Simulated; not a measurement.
# Si started on a P site in zincblende GaP, 64 atoms, charge −1

All numbers come from an electronic-structure code (PAW, plane waves, no spin–orbit coupling) at the single k point (¼, ¼, ¼) without its symmetry partners. The atoms were relaxed with PBEsol in a fixed cell; other functionals are single points on those atoms unless said otherwise. The valence top and gap of the host come from its small cell on a dense mesh, with the band extrema sought between the mesh points, lined up by the mean potential, PBEsol gap 1.45 eV, HSE06 gap 2.24 eV. The charge correction uses an assumed dielectric constant of 11.1.

Cell: a = 10.877 Å, b = 10.877 Å, c = 10.877 Å, α = 90.00°, β = 90.00°, γ = 90.00°.

Nearest atoms after relaxation, from the placed atom (for vacancies from the middle of the vacant sites): Ga at 2.34 Å, Ga at 2.34 Å, Ga at 2.34 Å, Ga at 2.34 Å.

Chemical potentials μ are those of reference phases of the elements at zero temperature by the same functional (the usual solids, diamond for C, grey Sn, and the molecules H2, N2, O2, F2, Cl2, Br2 and S8).

```
functional  E(defect) − E(host) − Σ nμ + q·E_VBM (eV)  monopole (eV)  alignment (eV)  formation energy at E_F = VBM (eV)  moment (μB)              wall time, shared host
    PBEsol                                       1.84           0.17            0.01                                2.02  0 (no spin)  3.3 s on NVIDIA GB200 (relaxation)
     HSE06                                       2.54           0.17            0.02                                2.73  0 (no spin)                21 s on NVIDIA GB200
```

(1) How does the monopole term follow by hand for this cubic cell?

HSE06 one-electron levels near the gap (the ten most localised at most), from the host's valence top, not corrected for the charge's images:

```csv
level (eV),spin,filling,atoms sharing it,element of the atom with most weight
-0.07,both,2.00,27.6,spread
-0.07,both,2.00,27.7,spread
```

All elements are taken at their own reference at once; growth conditions shift these energies, within the limits that competing phases set.

One k point and a cell of this size can leave errors of several tenths of an eV in such numbers.

Answers

(1) q²·α·e²/(4πε₀)/(2εL) with the Madelung constant α = 2.837 and e²/4πε₀ = 14.40 eV·Å: 1 × 2.837 × 14.40 / (2 × 11.1 × 10.877) = 0.17 eV.

Silicon has one valence electron fewer than phosphorus, so the added electron completes the bonding octet of the substitutional site. This fits the two filled, widely spread HSE06 levels, which look more like perturbed valence-band states than a silicon dangling bond, though their closeness to the band edge rules out a firm assignment. The listed Ga–Si distances of 2.34 Å are close to the host Ga–P bond length, as expected for neighbours in the same row with similar covalent radii, so size mismatch is probably a minor part of the energy cost.

The formation energy of this negative state falls as the Fermi level rises, so n-type conditions favour it, as expected for a compensating acceptor. HSE06 gives the higher value at the valence top, probably in part because it places that reference edge deeper. Phosphorus-poor growth would lower the cost, since the displaced phosphorus goes to a reservoir of lower chemical potential. Neither the acceptor level nor silicon's preference between the two sublattices follows without the neutral state and silicon on gallium.
